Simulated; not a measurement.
# Be2C: response at fixed volumes

This session takes Be2C and sets out to find the volume at zero pressure and compute its response at set volumes.

Method: DFT PBEsol, scalar-relativistic, plane waves, PAW.

## (1) The structure to begin with

The structure is cubic, space group Fm-3m (No. 225). Conventional cell: a = 4.498 Å, b = 4.498 Å, c = 4.498 Å, α = 90.00°, β = 90.00°, γ = 90.00°. C (site symmetry m-3m) is surrounded by 8 Be at 1.95 Å. Be (site symmetry -43m) has 4 C at 1.95 Å as nearest neighbours.

Structure file:

```
CELL_PARAMETERS angstrom
0.00000 2.24878 2.24878
2.24878 0.00000 2.24878
2.24878 2.24878 0.00000
ATOMIC_POSITIONS crystal
C 0.00000 0.00000 0.00000
Be 0.25000 0.25000 0.25000
Be 0.75000 0.75000 0.75000
```

The cell was made up by rule, so the compound may not exist in this form.

The cell is the ideal cubic antifluorite prototype; whether it is the stable structure of this composition wasn't checked.

## (2) Seeking zero pressure, try 1

Input file input.yaml:

```yaml
crystal:
  lattice:
    - [0.0, 2.2487792985, 2.2487792985]
    - [2.2487792985, 0.0, 2.2487792985]
    - [2.2487792985, 2.2487792985, 0.0]
  atoms:
    - { symbol: C, position: [0.0, 0.0, 0.0] }
    - { symbol: Be, position: [0.25, 0.25, 0.25] }
    - { symbol: Be, position: [0.75, 0.75, 0.75] }
basis:
  ecutwfc: 420
kpoints:
  mp_grid: { grid: [6, 6, 6] }
hamiltonian:
  xc: pbesol
scf:
  occupations: { method: gaussian, width: 0.05 }
output:
  forces: true
  stress: true
  eigenvalues: true
```

Started as:

```sh
$ dft run input.yaml --threads 1 --pin off --max-ram 1228MiB --backend cpu --events-out ev --progress --plain --runs-dir out
```

Output (excerpt; [...] marks lines left out):

```text
[...]
SCF converged after 6 iterations
Free energy (F): -427.966684 eV
[...]
E sigma→0 (E₀):  -427.966684 eV
Fermi energy:    8.794829 eV
[...]
--- Forces (eV/Å), atoms counted from 1 ---
  atom   1  C     -0.00000000    -0.00000000    -0.00000000
  atom   2  Be     0.00000000     0.00000000     0.00000000
  atom   3  Be     0.00000000    -0.00000000     0.00000000
[...]
--- Stress (GPa, compression-positive) ---
      -20.997504      -0.000000       0.000000
       -0.000000     -20.997504       0.000000
       -0.000000      -0.000000     -20.997504
  P = ⅓ Tr σ = -20.9975 GPa (-209.975 kbar)
--- Band table (eV; the first three rows and the last of 16) ---
  k-point 0: bands = ["-5.9275", "8.2869", "8.2869", "8.2869", "12.1658", "12.1658", "12.1658", "13.7731"]
[...]
```

Run time: 0.99 s. Hardware: 1 thread of an Arm CPU, shared host; peak memory 0.31 GiB.

## (3) Coarse point 2 of the search for the rest volume

Changes to input.yaml since step 2:

```diff
@@ -2,5 +2,5 @@
   lattice:
-    - [0.0, 2.2487792985, 2.2487792985]
-    - [2.2487792985, 0.0, 2.2487792985]
-    - [2.2487792985, 2.2487792985, 0.0]
+    - [0.0, 2.109122479, 2.109122479]
+    - [2.109122479, 0.0, 2.109122479]
+    - [2.109122479, 2.109122479, 0.0]
   atoms:
@@ -12,3 +12,3 @@
 kpoints:
-  mp_grid: { grid: [6, 6, 6] }
+  mp_grid: { grid: [8, 8, 8] }
 hamiltonian:
```

Started as:

```sh
$ dft run input.yaml --threads 1 --pin off --max-ram 1228MiB --backend cpu --events-out ev --progress --plain --runs-dir out
```

Output (excerpt; [...] marks lines left out):

```text
[...]
SCF converged after 6 iterations
Free energy (F): -428.112259 eV
[...]
E sigma→0 (E₀):  -428.112259 eV
Fermi energy:    11.023605 eV
[...]
--- Forces (eV/Å), atoms counted from 1 ---
  atom   1  C     -0.00000000     0.00000000    -0.00000000
  atom   2  Be    -0.00000000    -0.00000000    -0.00000000
  atom   3  Be    -0.00000000     0.00000000     0.00000000
[...]
--- Stress (GPa, compression-positive) ---
       14.970654       0.000000       0.000000
       -0.000000      14.970654      -0.000000
       -0.000000       0.000000      14.970654
  P = ⅓ Tr σ = 14.9707 GPa (149.707 kbar)
--- Band table (eV; the first three rows and the last of 29) ---
  k-point 0: bands = ["-5.1294", "10.4714", "10.4714", "10.4714", "14.7055", "14.7055", "14.7055", "18.0444"]
[...]
```

It took 1.1 s on 1 thread of an Arm CPU, shared host; peak memory 0.31 GiB.

## (4) Coarse point 3 of the search for the rest volume

Changes to input.yaml since step 3:

```diff
@@ -2,5 +2,5 @@
   lattice:
-    - [0.0, 2.109122479, 2.109122479]
-    - [2.109122479, 0.0, 2.109122479]
-    - [2.109122479, 2.109122479, 0.0]
+    - [0.0, 2.1526610628, 2.1526610628]
+    - [2.1526610628, 0.0, 2.1526610628]
+    - [2.1526610628, 2.1526610628, 0.0]
   atoms:
```

Started as:

```sh
$ dft run input.yaml --threads 1 --pin off --max-ram 1228MiB --backend cpu --events-out ev --progress --plain --runs-dir out
```

Output (excerpt; [...] marks lines left out):

```text
[...]
SCF converged after 6 iterations
Free energy (F): -428.168245 eV
[...]
E sigma→0 (E₀):  -428.168245 eV
Fermi energy:    10.274983 eV
[...]
--- Forces (eV/Å), atoms counted from 1 ---
  atom   1  C     -0.00000000     0.00000000    -0.00000000
  atom   2  Be    -0.00000000     0.00000000     0.00000000
  atom   3  Be    -0.00000000     0.00000000    -0.00000000
[...]
--- Stress (GPa, compression-positive) ---
        0.764586       0.000000       0.000000
       -0.000000       0.764586       0.000000
       -0.000000      -0.000000       0.764586
  P = ⅓ Tr σ = 0.7646 GPa (7.646 kbar)
--- Band table (eV; the first three rows and the last of 29) ---
  k-point 0: bands = ["-5.4088", "9.7355", "9.7355", "9.7355", "13.8589", "13.8589", "13.8589", "16.6173"]
[...]
```

It took 1.2 s on 1 thread of an Arm CPU, shared host; peak memory 0.31 GiB.

## (5) Coarse point 4 of the search for the rest volume

Changes to input.yaml since step 4:

```diff
@@ -2,5 +2,5 @@
   lattice:
-    - [0.0, 2.1526610628, 2.1526610628]
-    - [2.1526610628, 0.0, 2.1526610628]
-    - [2.1526610628, 2.1526610628, 0.0]
+    - [0.0, 2.1554124208, 2.1554124208]
+    - [2.1554124208, 0.0, 2.1554124208]
+    - [2.1554124208, 2.1554124208, 0.0]
   atoms:
```

Started as:

```sh
$ dft run input.yaml --threads 1 --pin off --max-ram 1228MiB --backend cpu --events-out ev --progress --plain --runs-dir out
```

Output (excerpt; [...] marks lines left out):

```text
[...]
SCF converged after 6 iterations
Free energy (F): -428.168387 eV
[...]
E sigma→0 (E₀):  -428.168387 eV
Fermi energy:    10.229436 eV
[...]
--- Forces (eV/Å), atoms counted from 1 ---
  atom   1  C     -0.00000000    -0.00000000     0.00000000
  atom   2  Be    -0.00000000     0.00000000    -0.00000000
  atom   3  Be    -0.00000000     0.00000000    -0.00000000
[...]
--- Stress (GPa, compression-positive) ---
       -0.031673       0.000000      -0.000000
        0.000000      -0.031673      -0.000000
        0.000000      -0.000000      -0.031673
  P = ⅓ Tr σ = -0.0317 GPa (-0.317 kbar)
--- Band table (eV; the first three rows and the last of 29) ---
  k-point 0: bands = ["-5.4255", "9.6908", "9.6908", "9.6908", "13.8071", "13.8071", "13.8071", "16.5301"]
[...]
```

Run time: 1.2 s. Hardware: 1 thread of an Arm CPU, shared host; peak memory 0.31 GiB.

Symmetry fixes shape and atoms, so only the volume is sought, on a coarse mesh:

```tsv
try	volume (Å³/atom)	pressure (GPa)
1	7.581	-21.00
2	6.255	14.97
3	6.650	0.76
4	6.676	-0.03
```

## (6) Single point at 1.000 V0

Input file input.yaml:

```yaml
crystal:
  lattice:
    - [0.0, 2.1554, 2.1554]
    - [2.1554, 0.0, 2.1554]
    - [2.1554, 2.1554, 0.0]
  atoms:
    - { symbol: C, position: [0.0, 0.0, 0.0] }
    - { symbol: Be, position: [0.25, 0.25, 0.25] }
    - { symbol: Be, position: [0.75, 0.75, 0.75] }
basis:
  ecutwfc: 420
kpoints:
  mp_grid: { grid: [12, 12, 12] }
hamiltonian:
  xc: pbesol
scf:
  occupations: { method: gaussian, width: 0.02 }
output:
  forces: true
  stress: true
  eigenvalues: true
```

Started as:

```sh
$ dft run input.yaml --threads 1 --pin off --max-ram 1228MiB --backend cpu --events-out ev --progress --plain --runs-dir out
```

Output (excerpt; [...] marks lines left out):

```text
Warning: RAYON_NUM_THREADS=1 ignored (pool sized by the plan → 1); use --threads N
[...]
Pseudopotentials: kind: paw
Pseudopotential: C, paw, valence charge 4, recommended cutoff 420 eV (normal), C.paw
Pseudopotential: Be, paw, valence charge 2, recommended cutoff 420 eV (normal), Be.paw
Functional definition: PBEsol
[...]
Crystal: 3 atoms, lattice volume = 20.027 Å³
Basis set: ecut = 420 eV, 387 PW (Γ), exchange–correlation on 48×48×48 points (8 copies of the dense FFT grid, shifted against one another)
Bands: 8, of which v1, the nominal top of the filled ones, is band 4 counted from 1 (3 counted from 0)
Symmetry: 48 space group operations
Space group: Fm-3m (ITA 225), of the structure as read, at distance tolerance 2.7e-5 Å
k-points: 72 of 1728
[...]
SCF iter   1: F=—  HF=-428.171081 eV  |F-HF|=—  |Δ(HF+E_count)|=         —  Δρ=5.26e-3  dr2=6.73e-3  ethr=1.77e-3  ⟨swp⟩=6.0  Hψ=4296  notcnv=0
[...]
SCF iter   6: F=-428.168870 eV  HF=-428.168870 eV  |F-HF|=2.27e-13  |Δ(HF+E_count)|=  8.19e-10  Δρ=8.16e-8  dr2=7.46e-13  ethr=2.82e-11  ⟨swp⟩=1.3  Hψ=1716  notcnv=0
[...]
SCF converged after 6 iterations
Free energy (F): -428.168870 eV
[...]
E sigma→0 (E₀):  -428.168870 eV
Fermi energy:    10.229410 eV
[...]
--- Forces (eV/Å), atoms counted from 1 ---
  atom   1  C     -0.00000000    -0.00000000    -0.00000000
  atom   2  Be     0.00000000     0.00000000    -0.00000000
  atom   3  Be    -0.00000000    -0.00000000    -0.00000000
[...]
--- Stress (GPa, compression-positive) ---
       -0.019060       0.000000      -0.000000
        0.000000      -0.019060       0.000000
        0.000000       0.000000      -0.019060
  P = ⅓ Tr σ = -0.0191 GPa (-0.191 kbar)
--- Band table (eV; the first three rows and the last of 72) ---
  k-point 0: bands = ["-5.4256", "9.6906", "9.6906", "9.6906", "13.8074", "13.8074", "13.8074", "16.5303"]
[...]
```

Run time: 2 s. Hardware: 1 thread of an Arm CPU, shared host; peak memory 0.33 GiB.

## (7) The same system, input altered

Changes to input.yaml since step 6:

```diff
@@ -16,6 +16,7 @@
 scf:
-  occupations: { method: gaussian, width: 0.02 }
+  occupations: { method: tetrahedron_uncorrected }
+  algorithm: direct_min
 output:
   forces: true
+  eigenvalues: true
   stress: true
-  eigenvalues: true
```

Started as:

```sh
$ dft run input.yaml --threads 1 --pin off --max-ram 1228MiB --backend cpu --events-out ev --progress --plain --runs-dir out
```

Output:

```text
Error: inconsistent input (scf.algorithm, scf.occupations.method): direct minimisation with tetrahedron occupations — the free energy that is minimised is that of smeared or fixed occupations, and a tetrahedron fill has neither; use a smearing scheme or fixed occupations, or the default algorithm without scf.convergence.dm_fallback
```

It took 0.02 s on 1 thread, shared host; peak memory 0.05 GiB.

## (8) What went wrong

The run ended at the input check. The line that matters: «inconsistent input (scf.algorithm, scf.occupations.method): direct minimisation with tetrahedron occupations — the free energy that is minimised is that of smeared or fixed occupations, and a tetrahedron fill has neither ...»

In the input, scf.occupations.method is tetrahedron_uncorrected; scf.algorithm is direct_min. The combination asked for isn't defined or isn't served.


[end of part 1 of 2]
